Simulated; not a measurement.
Method: DFT PBE, scalar-relativistic, plane waves, PAW. Settings: cutoff 420 eV, Γ-centred meshes spaced at most about 0.3 Å⁻¹, and about 0.25 Å⁻¹ or finer for metals (2π included), Gaussian smearing. No spin polarisation.

Each guess is relaxed in cell and atoms at zero pressure, on a coarse mesh first where it starts far from rest and then on a converged one. The steps can't lower the symmetry of the start, but it can rise. Energies are static (0 K, no zero-point motion).

Two unrelaxed guesses for Zr2GeW2:

A.

```
CELL_PARAMETERS angstrom
-1.81773 1.81773 6.12142
1.81773 -1.81773 6.12142
1.81773 1.81773 -6.12142
ATOMIC_POSITIONS crystal
Zr 0.75000 0.25000 0.50000
Zr 0.25000 0.75000 0.50000
Ge 0.00000 0.00000 0.00000
W 0.36000 0.36000 0.00000
W 0.64000 0.64000 0.00000
```

B.

```
CELL_PARAMETERS angstrom
4.00056 0.00000 0.00000
-2.00028 3.46459 0.00000
0.00000 0.00000 6.74877
ATOMIC_POSITIONS crystal
Zr 0.33333 0.66667 0.50000
Zr 0.66667 0.33333 0.50000
Ge 0.00000 0.00000 0.00000
W 0.00000 0.00000 0.27084
W 0.00000 0.00000 0.72916
```

Question: Do they relax into the same structure? If not, which is lower?

Answer: No. A ends lower, by 260 meV/atom. A: I4/mmm at 16.2 Å³/atom → I4/mmm at 21.9 Å³/atom; B: P6/mmm at 18.7 Å³/atom → P6/mmm at 29.9 Å³/atom. Counting W or Zr atoms around Ge (for each partner element, those within 1.25 times its shortest distance or 1.15 times the sum of covalent radii, where it is the nearest in units of that sum or under 1.3), the end of A has Ge 16 and the end of B has Ge 2. End of A. Conventional cell: a = 4.306 Å, c = 11.795 Å. Zr has 4 W at 2.79 Å, 4 Zr at 3.05 Å and 4 Ge at 3.65 Å; Ge has 8 W at 3.26 Å and 8 Zr at 3.65 Å; W has 1 W at 2.34 Å, 4 Zr at 2.79 Å and 4 Ge at 3.26 Å. End of B. Conventional cell: a = 4.819 Å, c = 7.445 Å. Zr is surrounded by 3 Zr at 2.78 Å and 6 W at 3.02 Å; around Ge lie 2 W at 2.54 Å; W has 1 W at 2.37 Å, 1 Ge at 2.54 Å and 6 Zr at 3.02 Å.

Ends held by symmetry can be saddle points. Neither end is the lowest form computed: that has space group P4/mbm (No. 127) and lies 0.92 eV/atom below the better end. Even the lowest of the cells shown lies +1.09 eV/atom against the elements. Spin–orbit coupling, which can matter for W, is left out. Some structure types and database cells were kept out of the candidates from the start, so a known form may be missing.
